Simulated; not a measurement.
## Trial structures of Ca₃SiS: starts and ends

Level of theory: DFT PBE, scalar-relativistic, plane waves, PAW. All cells share a 420 eV cutoff and Γ-centred k meshes spaced at most about 0.3 Å⁻¹ (about 0.25 or finer for metals, 2π included). No spin polarisation in the final relaxations.

Each guess was relaxed in cell and atoms at zero pressure, within the symmetry of its start. Temperature and zero-point effects are left out. Coordination counts S or Si atoms around Ca (for each partner element, those within 1.25 times its shortest distance or 1.15 times the sum of covalent radii, where it is the nearest in units of that sum or under 1.3; a plus sign parts groups by distance over the sum of covalent radii; the shortest distance is added where it exceeds 1.18 times the sum of covalent radii; a slash parts the counts of unlike sites).

```tsv
guess	made from	start group	V start (Å³/atom)	end group	V end (Å³/atom)	coordination at the end	gap on mesh (eV)	E over the lowest end (meV/atom)
1	Y3PbC type	Pm-3m	22.8	Pm-3m (antiperovskite)	28.7	Ca 2+4	0.13	0
2	random cell	P4/mmm	24.0	P4/mmm	28.0	Ca 4/1+4	0	117
3	TiPbO3 type	P4mm	19.3	P4mm	35.5	Ca 2/4	0	154
4	random cell	P6/mmm	22.3	?	?	?	?	?
5	SrVO3 type	Pm-3m	18.0	Pm-3m (antiperovskite)	33.5	Ca 2	0	336
```

Guess 4 as it starts:

Space group P6/mmm (No. 191). a = 5.204 Å, b = 5.204 Å, c = 4.752 Å, α = 90.00°, β = 90.00°, γ = 120.00°
```tsv
atom	site	symmetry	x	y	z
Ca	3f	mmm	0.5000	0.0000	0.0000
Si	1a	6/mmm	0.0000	0.0000	0.0000
S	1b	6/mmm	0.0000	0.0000	0.5000
```

Question: Fill in the missing row: what does this guess relax into, and where does it rank?

Answer: It ends in space group P6/mmm (No. 191), with a = 6.788 Å, c = 4.507 Å, 36.0 Å³/atom and no gap. It lies 1.02 eV/atom over the lowest end, above guess 5 and so the highest of the set. Counting S or Si atoms around Ca, this end has Ca 2 from 3.4 Å and the lowest (guess 1) has Ca 2+4.

```
Ca Si S
1.0
     6.78826    0.00000    0.00000
    -3.39413    5.87881    0.00000
     0.00000    0.00000    4.50714
Ca Si S
3 1 1
Direct
  0.50000 0.00000 0.00000
  0.00000 0.50000 0.00000
  0.50000 0.50000 0.00000
  0.00000 0.00000 0.00000
  0.00000 0.00000 0.50000
```

Energies over the elements count from the elements' standard structures at the same level, with no fitted energy shifts.

Question: Is the lowest end bound against the elements?

Answer: Yes: its formation energy is −0.824 eV/atom. It lies below the elements, which doesn't yet make it stable against other compounds or structures.

Kohn–Sham gaps at this level usually fall short of measured ones. The zero gap of P4mm, Pm-3m at 33.5 Å³/atom may come from the functional, which often closes small gaps. A magnetic state wasn't ruled out in cells without spin, among them P6/mmm. The reference form of S is held partly by dispersion forces, which this level lacks. Cells relaxed within their symmetry can be saddle points; a later kick test found a lower structure for Ca3SiS Pm-3m. A lower structure may well exist outside this small set. Some structure types and database cells were kept out of the candidates from the start, so a known form may be missing.

Timing: 5 of the runs behind this (PBE cell relaxation; inputs of 5 atoms) took 16 to 67 s of wall time each (median 26 s), on one thread of Intel Xeon Platinum 8375C (Ice Lake). Launch command: `dft run input.yaml --threads 1 --pin off --max-ram 2560MiB --backend cpu --events-out ev --progress --plain --runs-dir out`. The hosts were shared, and the program was a development build.
